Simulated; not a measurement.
**Two-dimensional Si (square monolayer)**

A guessed layer is relaxed in its plane on PAW files, symmetry kept. The start:

```
Si
1.0
     2.22000    0.00000    0.00000
     0.00000    2.22000    0.00000
     0.00000    0.00000   22.00000
Si
1
Direct
  0.00000 0.00000 0.50000
```

All numbers are PBE results (scalar-relativistic) from the program, with a Γ-centred 17×17×1 k mesh, Fermi–Dirac smearing of 0.05 eV, no spin polarisation. Methods: LAPW: all electrons, basis error target 1 meV/atom; PAW: frozen-core files, cutoff 420 eV.

The relaxation takes a 18×18×1 mesh and no images along the normal. Single points take 16 Å of vacuum and a dipole correction. Whether the layer is stable against distortions or other structures wasn't tested.

Question: What geometry does it relax to?

Answer: a = 2.407 Å, flat, shortest distance 2.407 Å. LAPW, relaxing on from there, ends at a = 2.404 Å. The cell:
```xyz
1
Lattice="2.4067 0.0000 0.0000 0.0000 2.4067 0.0000 0.0000 0.0000 16.0000" Properties=species:S:1:pos:R:3 pbc="T T T"
Si    0.0000    0.0000    8.0000
```

Question: What are its gap and its levels against the vacuum?

Answer: LAPW: no gap, work function 4.74 eV. PAW: no gap, work function 4.74 eV.

Question: How does its energy compare with the elements (Si diamond)?

Answer: It lies at +0.904 eV/atom by LAPW and +0.904 eV/atom by PAW.

Question: Both vectors of the plane are scaled by 0.97, heights and fractions held. What does LAPW give?

Answer: The energy rises by 37.4 meV/atom, the mean stress in the plane is 3.9 N/m (positive in compression), and the sheet is: no gap, work function 4.72 eV. Read as harmonic, ΔE/(A·ε²) = C11 + C12 ≈ 110 N/m with the atoms clamped, a rough figure, since a strain of this size isn't harmonic.

Question: A field of 0.2 V/Å is applied along the normal, atoms held. What follows?

Answer: LAPW finds an induced dipole of 0.0207 e·Å a cell (PAW 0.0207), that is 3.23 Å for 4πα over the area, against 0.00 Å between the outer atoms; the gap is zero (PAW zero).

Cost: 8 timed runs behind this took 6.9 to 42 s of wall time each (median 18 s), on 2 threads of Intel Xeon at 2.5 GHz (Skylake/Cascade Lake). Launch command: `dft run input.yaml --threads 2 --pin off --max-ram 4096MiB --backend cpu --events-out ev --progress --plain --runs-dir out`. The hosts were shared, and the program was a development build.
